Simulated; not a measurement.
The calculation used an electronic-structure code, DFT PBE, scalar-relativistic, plane waves, PAW. Settings: cutoff 420 eV, Γ-centred meshes spaced at most about 0.3 Å⁻¹, and about 0.25 Å⁻¹ or finer for metals (2π included), Gaussian smearing. Collinear spin in cells that started with moments and kept them past the coarse steps, no spin elsewhere.

Temperature and zero-point effects are left out.

Two forms of YF4 were relaxed alike.

1. (site moments F 0.3 (×4) μB)

```cif
data_structure
_symmetry_space_group_name_H-M 'Im-3m'
_symmetry_Int_Tables_number 229
_cell_length_a 5.2661
_cell_length_b 5.2661
_cell_length_c 5.2661
_cell_angle_alpha 90.000
_cell_angle_beta 90.000
_cell_angle_gamma 90.000
_cell_volume 146.03
loop_
_atom_site_label
_atom_site_type_symbol
_atom_site_symmetry_multiplicity
_atom_site_Wyckoff_symbol
_atom_site_fract_x
_atom_site_fract_y
_atom_site_fract_z
_atom_site_occupancy
Y1 Y 2 a 0.00000 0.00000 0.00000 1
F1 F 8 c 0.25000 0.25000 0.25000 1
```

2. (site moments F 0.4 (×2) μB)

```cif
data_structure
_symmetry_space_group_name_H-M 'P-3m1'
_symmetry_Int_Tables_number 164
_cell_length_a 3.8350
_cell_length_b 3.8350
_cell_length_c 5.5193
_cell_angle_alpha 90.000
_cell_angle_beta 90.000
_cell_angle_gamma 120.000
_cell_volume 70.30
loop_
_atom_site_label
_atom_site_type_symbol
_atom_site_symmetry_multiplicity
_atom_site_Wyckoff_symbol
_atom_site_fract_x
_atom_site_fract_y
_atom_site_fract_z
_atom_site_occupancy
Y1 Y 1 a 0.00000 0.00000 0.00000 1
F1 F 2 d 0.33333 0.66667 0.89260 1
F2 F 2 d 0.33333 0.66667 0.31895 1
```

**Question.** Which is lower in energy, and by how much?

**Answer.** Cell 1 is lower, by 0.33 eV/atom. Cell 1 has space group Im-3m (No. 229), 14.6 Å³/atom and no gap on its mesh; cell 2 has space group P-3m1 (No. 164), 14.1 Å³/atom and no gap. Counting F atoms around Y (those within 1.25 times the shortest such distance or 1.15 times the sum of covalent radii; a plus sign parts nearer from farther groups), cell 1 has Y 8 and cell 2 has Y 6+6. In cell 1, around Y lie 8 F at 2.28 Å; F has 2 Y at 2.28 Å and 6 F at 2.63 Å. In cell 2, Y has 6 F at 2.29 Å and 6 F at 2.83 Å; F on its first site is surrounded by 3 Y at 2.29 Å, 1 F at 2.35 Å and 6 F at 2.50–2.51 Å; F on its second site is surrounded by 1 F at 2.35 Å, 3 F at 2.50 Å and 3 Y at 2.83 Å. Both come from invented guesses.

Weakly bound directions are ill-defined at this level, which has no dispersion term (P-3m1), and this can change margins and order among such cells. The magnetic state reached may not be the lowest. Cells relaxed within their symmetry can be saddle points. Some structure types and database cells were kept out of the candidates from the start, so a known form may be missing.

Timing: of two of the runs behind this (PBE cell relaxation; inputs of 5 atoms), the shorter needed 8.4 s of wall time and the longer 29 s, on one thread of AMD EPYC 9R45 (Zen 5). Launch command: `dft run input.yaml --threads 1 --pin off --max-ram 2560MiB --backend cpu --events-out ev --progress --plain --runs-dir out`. The hosts were shared with other jobs. The program was a development build.
